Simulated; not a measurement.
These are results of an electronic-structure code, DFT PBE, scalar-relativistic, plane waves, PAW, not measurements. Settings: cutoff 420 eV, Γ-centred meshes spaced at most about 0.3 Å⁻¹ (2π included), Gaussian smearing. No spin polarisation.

All energies are static (0 K, no zero-point motion).

Two forms of ZrTi3O8 were relaxed alike.

A.

```
CELL_PARAMETERS angstrom
-2.45493 2.45493 4.90445
2.45493 -2.45493 4.90445
2.45493 2.45493 -4.90445
ATOMIC_POSITIONS crystal
Zr 0.50000 0.50000 0.00000
Ti 0.00000 0.00000 0.00000
Ti 0.75000 0.25000 0.50000
Ti 0.25000 0.75000 0.50000
O 0.62830 0.11682 0.00000
O 0.37170 0.37170 0.48852
O 0.11682 0.62830 0.00000
O 0.88318 0.88318 0.51148
O 0.88318 0.37170 0.00000
O 0.62830 0.62830 0.51148
O 0.37170 0.88318 0.00000
O 0.11682 0.11682 0.48852
```

B.

```
CELL_PARAMETERS angstrom
2.73876 -2.73947 0.00000
2.73876 2.73947 0.00000
-0.01360 0.00000 9.93651
ATOMIC_POSITIONS crystal
Zr 0.37274 0.62726 0.00000
Ti 0.37332 0.09532 0.73571
Ti 0.90468 0.62668 0.26429
Ti 0.86308 0.13692 0.50000
O 0.37315 0.62934 0.77782
O 0.87422 0.12743 0.30094
O 0.87268 0.62801 0.06172
O 0.37353 0.12307 0.53799
O 0.37199 0.12732 0.93828
O 0.87693 0.62647 0.46201
O 0.37066 0.62685 0.22218
O 0.87257 0.12578 0.69906
```

**Question.** Which is lower in energy, and by how much?

**Answer.** B is lower, by 256 meV/atom. A has Zr and Ti ordered on fluorite sites, space group I4/mmm (No. 139), 9.9 Å³/atom and a gap of 1.29 eV on its mesh; B has Zr and Ti ordered on anatase sites, space group C2 (No. 5), 12.4 Å³/atom and a gap of 2.24 eV. Counting O atoms around Ti and Zr (those within 1.25 times the shortest such distance or 1.15 times the sum of covalent radii), A has Zr 8, Ti 8 and B has Zr 6, Ti 6. The lower one is the more open, so pressure narrows the difference. Origin: A, invented; B, invented, then shaken at random and relaxed again. Checks on B: phonons real on a 2×2×1 q mesh, imaginary between its points (to 15i cm⁻¹, which can come from the interpolation).

Kohn–Sham gaps at this level usually fall short of measured ones. Cells relaxed within their symmetry can be saddle points.
